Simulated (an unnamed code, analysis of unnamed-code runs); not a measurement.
# monolayer PbO with a C adatom (hollow): binding, spin and levels

Question: how strongly does the C adatom (hollow) bind to monolayer PbO, in which spin state, and does it put states into the gap? Model: a cell of 32 host atoms with 1 C put in, with vacuum above and below.

Main program and level: unnamed code; plane-wave PAW DFT, PBE; supercells relaxed in a periodic cell with vacuum, the primitive cell and the final single points with the Coulomb interaction cut along the normal.

### 1. Starting point

The cell holds 33 atoms: 16 Pb, 16 O and 1 C. Cell: a = 10.430 Å, b = 11.469 Å, c = 37.000 Å, α = 90.0°, β = 90.0°, γ = 90.0°. It derives from PbO (PbO monolayer (from Pca2_1)), repeated 2×2×1. Vacuum lies along c. Nearest the centre at fractional (0.250, 0.224, 0.567): C33 at 0.00 Å, O8 at 1.95 Å, Pb2 at 2.80 Å, Pb18 at 2.94 Å, Pb11 at 3.09 Å, Pb3 at 3.10 Å, O6 at 3.65 Å, Pb4 at 3.82 Å.

Coordinates:

```xyz
33
Lattice="10.4295 0.0000 0.0000 0.0000 11.4687 0.0000 0.0000 0.0000 37.0000" Properties=species:S:1:pos:R:3
Pb   -0.0779   -0.0093   17.1721
Pb    5.1368    2.8579   19.8279
Pb    2.5295    5.4463   19.8279
Pb    2.5295    2.5792   17.1721
O     4.6953    2.1441   17.7429
O     4.6953    5.0113   19.2571
O     2.0879    0.4258   17.7429
O     2.0879    3.2930   19.2571
Pb   -0.0779    5.7251   17.1721
Pb    5.1368    8.5923   19.8279
Pb    2.5295   11.1807   19.8279
Pb    2.5295    8.3135   17.1721
O     4.6953    7.8784   17.7429
O     4.6953   10.7456   19.2571
O     2.0879    6.1602   17.7429
O     2.0879    9.0273   19.2571
Pb    5.1368   -0.0093   17.1721
Pb   10.3516    2.8579   19.8279
Pb    7.7442    5.4463   19.8279
Pb    7.7442    2.5792   17.1721
O     9.9100    2.1441   17.7429
O     9.9100    5.0113   19.2571
O     7.3027    0.4258   17.7429
O     7.3027    3.2930   19.2571
Pb    5.1368    5.7251   17.1721
Pb   10.3516    8.5923   19.8279
Pb    7.7442   11.1807   19.8279
Pb    7.7442    8.3135   17.1721
O     9.9100    7.8784   17.7429
O     9.9100   10.7456   19.2571
O     7.3027    6.1602   17.7429
O     7.3027    9.0273   19.2571
C     2.6074    2.5699   20.9883
```

The cell's shortest repeat is 10.4 Å.

### 2. The perfect sheet

One layer is cut from the bulk crystal and relaxed, atoms and in-plane cell, with the Coulomb interaction cut along the normal so that the layer doesn't feel its images.

Contents of cell/input.yaml:

```yaml
crystal:
  lattice:
    - [5.4517, 0.0, 0.0]
    - [0.0, 5.79079, 0.0]
    - [0.0, 0.0, 26.636606]
  atoms:
    - { symbol: Pb, position: [0.0, 0.0, 0.4505079] }
    - { symbol: Pb, position: [1.0, 0.5, 0.5494921] }
    - { symbol: Pb, position: [0.5, 0.948162, 0.5494921] }
    - { symbol: Pb, position: [0.5, 0.448162, 0.4505079] }
    - { symbol: O, position: [0.885434, 0.358414, 0.4741726] }
    - { symbol: O, position: [0.885434, 0.858414, 0.5258274] }
    - { symbol: O, position: [0.385434, 0.089748, 0.4741726] }
    - { symbol: O, position: [0.385434, 0.589748, 0.5258274] }
  periodic: [true, true, false]
basis:
  ecutwfc: 420
  xc_grid: 2
hamiltonian:
  xc: pbe
  pseudopotentials: { kind: paw, paw: { folder: soft_1 } }
kpoints:
  mp_grid: { grid: [6, 6, 1] }
scf:
  occupations: { method: fermi_dirac, width: 0.02 }
  max_iter: 100
relax:
  f_tol: 0.005
  max_steps: 60
  cell: {}
output:
  forces: true
checkpoint:
  write: "../cell.run"
  compress: false
  write_wavefunctions: false
  write_every: 100000
```

On the command line:

```sh
> dft run input.yaml --threads 32 --pin off --max-ram 84787MiB --backend cuda --events-out ev --progress --plain --runs-dir out --max-vram 78GiB
```

Numbers of over 12 decimals in the logs are rounded to 6 here.

Output:

```text
Warning: crystal.periodic: the lattice vector that does not repeat stood 0.000° off the slab's normal, 26.637 Å along it as the deck builds it. The run solves the slab on a vector along the normal, 29 [...]
crystal.periodic: the lattice vector that does not repeat stood 0.000° off the slab's normal, 26.637 Å along it as the deck builds it. The run solves the slab on a vector along the normal, 29.073 Å lo [...]
Engine: dft, aarch64-unknown-linux-gnu
[...]
Pseudopotential: Pb, paw, valence charge 14, recommended cutoff 420 eV (normal), soft_1/Pb.paw
Pseudopotential: O, paw, valence charge 6, recommended cutoff 420 eV (normal), soft_1/O.paw
Functional definition: PBE
[...]
Crystal: 8 atoms, lattice volume = 917.831 Å³
Basis set: ecut = 420 eV, 17981 PW (Γ), exchange–correlation on 80×80×400 points (8 copies of the dense FFT grid, shifted against one another)
Bands: 48, of which v1, the nominal top of the filled ones, is band 40 counted from 1 (39 counted from 0)
[...]
SCF 1 converged in 11 iterations: F = -49903.766384 eV  dr2 = 1.79e-9
[...]
SCF 10 converged in 9 iterations: F = -49903.792072 eV  dr2 = 1.73e-11
[...]
relax step  11: F+E_penalty+E_count = -49903.78977953 eV  Δ(F+E_penalty+E_count) = +2.293e-3 eV  max|allowed force component| = 2.608e-3 eV/Å  Δτ_max = 0.0000 Å  P = -0.003 N/m  Ω = 869.384 Å³  fix =  [...]
[...]
Fermi energy:    -3.355313 eV
--- Per-component energies (eV) ---
[...]
--- Forces (eV/Å), atoms counted from 1 ---
[...]
--- 2D stress c σ (N/m, compression-positive) ---
[...]
P = ½ c Tr σ = -0.0028 N/m
--- Band table (eV; the first three rows and the last of 16) ---
[...]
--- Relaxed structure (9 steps of the walk, 9 accepted, 2 SCFs on fresh bases) ---
[...]
```

Run time: 13 s. Hardware: 1 × NVIDIA GB200 with 32 threads of Arm Neoverse V2, shared host; peak memory 1.2 GiB.

The in-plane vectors went from 5.452 and 5.791 Å, as in the bulk, to 5.215 and 5.734 Å; the layer is 2.66 Å thick between its outer atoms.

### 3. Does the sheet stay flat and symmetric?

The defect-free supercell is relaxed from atoms displaced by 0.08 Å at random. A buckling or a charge-density wave of the sheet itself would otherwise be counted to the defect.

Contents of pristine.relax/input.yaml:

```yaml
crystal:
  lattice:
    - [10.429541783, 0.0, 0.0]
    - [0.0, 11.4686851379, 0.0]
    - [0.0, 0.0, 15.0]
  atoms:
    - { symbol: Pb, position: [-0.0074725628, -0.0008067246, 0.4114741946] }
    - { symbol: Pb, position: [0.4925274372, 0.2491932754, 0.5885258054] }
    - { symbol: Pb, position: [0.2425274372, 0.4748877246, 0.5885258054] }
    - { symbol: Pb, position: [0.2425274372, 0.2248877246, 0.4114741946] }
[... 22 atom lines left out ...]
    - { symbol: Pb, position: [0.7425274372, 0.9748877246, 0.5885258054] }
    - { symbol: Pb, position: [0.7425274372, 0.7248877246, 0.4114741946] }
    - { symbol: O, position: [0.9501895628, 0.6869518017, 0.4495273702] }
    - { symbol: O, position: [0.9501895628, 0.9369518017, 0.5504726298] }
    - { symbol: O, position: [0.7001895628, 0.5371291983, 0.4495273702] }
    - { symbol: O, position: [0.7001895628, 0.7871291983, 0.5504726298] }
basis:
  ecutwfc: 420
  xc_grid: 2
hamiltonian:
  xc: pbe
  pseudopotentials: { kind: paw, paw: { folder: soft_1 } }
kpoints:
  mp_grid: { grid: [2, 2, 1] }
scf:
  occupations: { method: fermi_dirac, width: 0.01 }
  max_iter: 100
output:
  forces: true
relax:
  f_tol: 0.015
  max_steps: 100
  random_displacement: { amplitude: 0.08, seed: 1147 }
```

Output:

```text
[...]
Crystal: 32 atoms, lattice volume = 1794.197 Å³
Basis set: ecut = 420 eV, 35011 PW (Γ), exchange–correlation on 144×160×216 points (8 copies of the dense FFT grid, shifted against one another)
Bands: 192, of which v1, the nominal top of the filled ones, is band 160 counted from 1 (159 counted from 0)
[...]
k-points: 4
[...]
SCF iter   7: F=-199614.716797 eV  HF=-199614.716788 eV  |F-HF|=9.21e-6  |Δ(HF+E_count)|=   7.38e-5  Δρ=4.70e-5  dr2=3.35e-5  ethr=3.13e-8  ⟨swp⟩=3.0  Hψ=3254  notcnv=0
SCF 2 converged in 7 iterations: F = -199614.716797 eV  dr2 = 3.35e-5
[...]
SCF 5 converged in 9 iterations: F = -199615.161427 eV  dr2 = 3.16e-9
relax step   5: F+E_penalty+E_count = -199615.16142729 eV  Δ(F+E_penalty+E_count) = -2.254e-3 eV  max|allowed force component| = 9.548e-3 eV/Å  Δτ_max = 0.0229 Å  (9 SCF iters, accepted)
SCF converged after 9 iterations
[...]
--- Forces (eV/Å), atoms counted from 1 ---
[...]
--- Relaxed structure (5 steps of the walk, 5 accepted, 0 SCFs on fresh bases) ---
[...]
```

Wall time 4.2 s (1 × NVIDIA GB200 with 32 threads); peak memory 1.4 GiB.

At a 2×2×1 Γ-centred mesh the symmetric supercell lies within 1 meV an atom of the primitive cell's dense mesh.

It returns to the energy of the symmetric cell, so the symmetric sheet is kept as the host.

### 4. Band edges against the vacuum level

With the interaction cut along the normal, the potential far from the sheet is the zero of energy, so band edges and defect states of different cells share one scale, as long as a cell has no dipole along the normal.

Contents of host/input.yaml:

```yaml
crystal:
  lattice:
    - [5.2147708915, 0.0, 0.0]
    - [0.0, 5.7343425689, 0.0]
    - [0.0, 0.0, 37.0]
  atoms:
    - { symbol: Pb, position: [-0.0149451257, -0.0016134492, 0.46411116] }
    - { symbol: Pb, position: [0.9850548743, 0.4983865508, 0.53588884] }
    - { symbol: Pb, position: [0.4850548743, 0.9497754492, 0.53588884] }
    - { symbol: Pb, position: [0.4850548743, 0.4497754492, 0.46411116] }
    - { symbol: O, position: [0.9003791257, 0.3739036034, 0.4795381231] }
    - { symbol: O, position: [0.9003791257, 0.8739036034, 0.5204618769] }
    - { symbol: O, position: [0.4003791257, 0.0742583966, 0.4795381231] }
    - { symbol: O, position: [0.4003791257, 0.5742583966, 0.5204618769] }
  periodic: [true, true, false]
basis:
  ecutwfc: 420
  xc_grid: 2
hamiltonian:
  xc: pbe
  pseudopotentials: { kind: paw, paw: { folder: soft_1 } }
kpoints:
  mp_grid: { grid: [4, 4, 1] }
  band_path: { path: [VBM, CBM], npoints: 1 }
scf:
  occupations: { method: fixed }
  max_iter: 100
output:
  forces: true
  eigenvalues: true
  write_potential: true
  volumetric_format: npy
```

Output:

```text
[...]
Crystal: 8 atoms, lattice volume = 1106.421 Å³
Basis set: ecut = 420 eV, 21565 PW (Γ), exchange–correlation on 72×80×500 points (8 copies of the dense FFT grid, shifted against one another)
Bands: 48, of which v1, the nominal top of the filled ones, is band 40 counted from 1 (39 counted from 0)
[...]
k-points: 9 of 16 (time reversal used)
[...]
SCF iter   2: F=—  HF=-49910.773640 eV  |F-HF|=—  |Δ(HF+E_count)|=    3.06e0  Δρ=6.20e-2  dr2=4.14e1  ethr=3.10e-3  ⟨swp⟩=6.7  Hψ=1342  notcnv=0  defer=50
[...]
SCF iter  10: F=—  HF=-49903.790735 eV  |F-HF|=—  |Δ(HF+E_count)|=   1.33e-4  Δρ=8.66e-6  dr2=6.94e-7  ethr=1.33e-8  ⟨swp⟩=3.0  Hψ=881  notcnv=0  defer=52
SCF iter  11: F=-49903.790735 eV  HF=-49903.790735 eV  |F-HF|=1.62e-8  |Δ(HF+E_count)|=   1.65e-7  Δρ=1.78e-6  dr2=3.17e-8  ethr=1.25e-10  ⟨swp⟩=34.2  Hψ=5870  notcnv=0
SCF 1 converged in 11 iterations: F = -49903.790735 eV  dr2 = 3.17e-8
[...]
SCF converged after 11 iterations
Free energy (F): -49903.790735 eV
[...]
Fermi energy:    -4.842084 eV
[...]
--- Forces (eV/Å), atoms counted from 1 ---
[...]
--- Band table (eV; the first three rows and the last of 9) ---
[...]
```

Elapsed: 4 s, on 1 × NVIDIA GB200 with 32 threads; peak memory 1.8 GiB; 26 s of CPU time.

In the SCF lines HF is the Harris–Foulkes energy and dr2 the Hartree energy of the density residual, in eV; the loop may stop once dr2 is under the threshold and the program's other checks hold. Hψ counts applications of the Hamiltonian.

No search for the edges ended, so they are those of this mesh alone, and the true gap can be smaller. The valence top lies 4.84 eV and the conduction bottom 1.83 eV below the vacuum level: a gap of 3.02 eV.

### 5. Relaxing the neutral defect

Atoms start from random displacements, so no symmetry is imposed. The relaxation runs in a plain periodic cell, 22 Å high against 37 Å with the cut-off, with 19 Å between the perfect sheet and its image; that is cheaper, but a defect with a dipole feels the field of its images there. Several total moments are run in turn (0 without spin polarisation, the others held), because an open shell can settle in more than one spin state.

Contents of q0_M2.relax_smeared/input.yaml:

```yaml
crystal:
  lattice:
    - [10.42954178, 0.0, 0.0]
    - [0.0, 11.46868514, 0.0]
    - [0.0, 0.0, 22.0]
  atoms:
    - { symbol: Pb, position: [-0.00747256, -0.00080672, 0.4396415] }
    - { symbol: Pb, position: [0.49252744, 0.24919328, 0.5603585] }
    - { symbol: Pb, position: [0.24252744, 0.47488772, 0.5603585] }
    - { symbol: Pb, position: [0.24252744, 0.22488772, 0.4396415] }
    - { symbol: O, position: [0.45018956, 0.1869518, 0.46558684] }
    - { symbol: O, position: [0.45018956, 0.4369518, 0.53441316] }
    - { symbol: O, position: [0.20018956, 0.0371292, 0.46558684] }
    - { symbol: O, position: [0.20018956, 0.2871292, 0.53441316] }
    - { symbol: Pb, position: [-0.00747256, 0.49919328, 0.4396415] }
    - { symbol: Pb, position: [0.49252744, 0.74919328, 0.5603585] }
    - { symbol: Pb, position: [0.24252744, 0.97488772, 0.5603585] }
    - { symbol: Pb, position: [0.24252744, 0.72488772, 0.4396415] }
    - { symbol: O, position: [0.45018956, 0.6869518, 0.46558684] }
    - { symbol: O, position: [0.45018956, 0.9369518, 0.53441316] }
    - { symbol: O, position: [0.20018956, 0.5371292, 0.46558684] }
    - { symbol: O, position: [0.20018956, 0.7871292, 0.53441316] }
    - { symbol: Pb, position: [0.49252744, -0.00080672, 0.4396415] }
    - { symbol: Pb, position: [0.99252744, 0.24919328, 0.5603585] }
    - { symbol: Pb, position: [0.74252744, 0.47488772, 0.5603585] }
    - { symbol: Pb, position: [0.74252744, 0.22488772, 0.4396415] }
    - { symbol: O, position: [0.95018956, 0.1869518, 0.46558684] }
    - { symbol: O, position: [0.95018956, 0.4369518, 0.53441316] }
    - { symbol: O, position: [0.70018956, 0.0371292, 0.46558684] }
    - { symbol: O, position: [0.70018956, 0.2871292, 0.53441316] }
    - { symbol: Pb, position: [0.49252744, 0.49919328, 0.4396415] }
    - { symbol: Pb, position: [0.99252744, 0.74919328, 0.5603585] }
    - { symbol: Pb, position: [0.74252744, 0.97488772, 0.5603585] }
    - { symbol: Pb, position: [0.74252744, 0.72488772, 0.4396415] }
    - { symbol: O, position: [0.95018956, 0.6869518, 0.46558684] }
    - { symbol: O, position: [0.95018956, 0.9369518, 0.53441316] }
    - { symbol: O, position: [0.70018956, 0.5371292, 0.46558684] }
    - { symbol: O, position: [0.70018956, 0.7871292, 0.53441316] }
    - { symbol: C, position: [0.25, 0.224081, 0.61310564] }
basis:
  ecutwfc: 420
  xc_grid: 2
hamiltonian:
  xc: pbe
  pseudopotentials: { kind: paw, paw: { folder: soft_1 } }
kpoints:
  mp_grid: { grid: [2, 2, 1] }
magnetization:
  spin_polarized: true
  initial_magnetization: 2
  spin_locking: { lock_magnetization: hard }
scf:
  occupations: { method: fermi_dirac, width: 0.01 }
  max_iter: 100
output:
  forces: true
relax:
  f_tol: 0.03
  max_steps: 80
  random_displacement: { amplitude: 0.05, seed: 1098 }
```

Output:

```text
[...]
Crystal: 33 atoms, lattice volume = 2631.489 Å³
Basis set: ecut = 420 eV, 51405 PW (Γ), exchange–correlation on 144×160×300 points (8 copies of the dense FFT grid, shifted against one another)
Bands: 196, of which v1, the nominal top of the filled ones, is band 162 counted from 1 (161 counted from 0)
[...]
k-points: 4
[...]
spin=Collinear: Resta preconditioning applied to the charge; magnetization (m = ρ↑ − ρ↓) channel mixes plain (no charge-response kernel on spin).
[...]
relax step   2: F+E_penalty+E_count = -199860.35158444 eV  Δ(F+E_penalty+E_count) = -7.540e-1 eV  max|allowed force component| = 2.178e0 eV/Å  Δτ_max = 0.1946 Å  (10 SCF iters, dr2 threshold 1.00e-4 e [...]
[...]
SCF 3 converged in 9 iterations: F = -199860.715342 eV  dr2 = 4.24e-6
[...]
SCF 8 converged in 9 iterations: F = -199861.763958 eV  dr2 = 2.81e-7
[...]
SCF 9 converged in 11 iterations: F = -199861.740869 eV  dr2 = 2.59e-8
[...]
SCF 10 converged in 12 iterations: F = -199861.785805 eV  dr2 = 3.47e-9
[...]
SCF 13 converged in 10 iterations: F = -199861.793024 eV  dr2 = 6.38e-9
[...]
SCF converged after 10 iterations
[...]
--- Forces (eV/Å), atoms counted from 1 ---
[...]
--- Relaxed structure (13 steps of the walk, 12 accepted, 0 SCFs on fresh bases) ---
[...]
```

Wall time 23 s (1 × NVIDIA GB200 with 32 threads); peak memory 1.6 GiB.

In the next tables energies count from the displaced start, and moves from the positions in the input.

Relaxation path:

```csv
step,energy less that of the first step (eV),largest force component (eV/Å)
1,0.0000,1.7648
2,-0.7540,2.1782
3,-1.1177,2.2195
4,-1.7407,0.8052
5,-1.9034,1.7567
6,-2.0888,0.4534
7,-2.1360,0.5294
8,-2.1664,0.1650
9,-2.1433,0.3305
10,-2.1882,0.0481
11,-2.1908,0.1068
12,-2.1942,0.0544
13,-2.1954,0.0181
```

Relaxation step 9 was tried and not accepted.

The atoms that moved most (Å, from the sites as typed, ahead of the random displacement, the mean shift of all atoms taken out):

```
atom      dx      dy      dz  length
 C33   0.113  -0.098  -0.663   0.680
Pb18  -0.508   0.005   0.006   0.508
 O24   0.303   0.088  -0.069   0.323
 Pb3   0.035   0.257   0.014   0.260
  O8  -0.025  -0.088   0.237   0.254
 O16   0.044  -0.222   0.015   0.227
Pb11  -0.017   0.080   0.137   0.159
 Pb2   0.041  -0.023   0.145   0.152
```

The relaxed structure:

```xyz
33
Lattice="10.4295 0.0000 0.0000 0.0000 11.4687 0.0000 0.0000 0.0000 22.0000" Properties=species:S:1:pos:R:3
Pb   -0.0411    0.0081    9.6716
Pb    5.1844    2.8391   12.4665
Pb    2.5715    5.7077   12.3358
Pb    2.5808    2.5368    9.6367
O     4.6984    2.1817   10.2931
O     4.6713    5.0031   11.8028
O     2.1175    0.4514   10.2971
O     2.0691    3.2091   11.9880
Pb   -0.0734    5.6952    9.6837
Pb    5.0860    8.6148   12.3319
Pb    2.5196   11.2644   12.4586
Pb    2.5171    8.2854    9.6512
O     4.6815    7.8627   10.2386
O     4.7061   10.7923   11.8562
O     2.1336    6.0684   10.1807
O     2.1384    8.8098   11.7660
Pb    5.1191   -0.0013    9.7541
Pb    9.8505    2.8667   12.3273
Pb    7.7699    5.5817   12.2846
Pb    7.7171    2.5658    9.5863
O     9.9089    2.1719   10.1827
O    10.0046    5.0919   11.8180
O     7.2965    0.4513   10.2749
O     7.6121    3.3854   11.6813
Pb    5.1097    5.6976    9.6914
Pb   10.3967    8.5844   12.3264
Pb    7.7554   11.1371   12.3369
Pb    7.7559    8.3287    9.6474
O     9.9113    7.8503   10.2421
O     9.9340   10.7379   11.7306
O     7.3023    6.1744   10.1917
O     7.2671    9.0195   11.7280
C     2.7266    2.4761   12.8190
```

All neutral relaxations:

```csv
moment (μB),filling,outcome,structures computed,largest displacement from the input (Å),added thickness (Å),time
0,smeared,converged,18,0.77,0.76,21 s
2,smeared,converged,13,0.68,0.58,23 s
```

With the common shift of the atoms taken out, the largest displacement is 0.68 Å, and the sheet with its defect is 0.58 Å thicker than the perfect one.

The adatom ends 0.35 Å above the sheet's highest atom, with O8 at 1.29 Å, Pb2 at 2.51 Å, Pb11 at 2.71 Å and Pb4 at 3.19 Å nearest.

[end of part 1 of 2]

[Logs are printed without paths, hosts, clocks, repeated set-up lines and the standing remarks that a program may print on its own settings, such as how far it seeks lower states.]

[Hosts, paths, dates, database ids (printed as entryN), source tags and the programs' standing remarks are cut or masked in the printed files.]

[Maps of the electrostatic potential energy from the unnamed code leave out the sawtooth potential of an applied field or a dipole correction, so their vacuum need not be flat.]
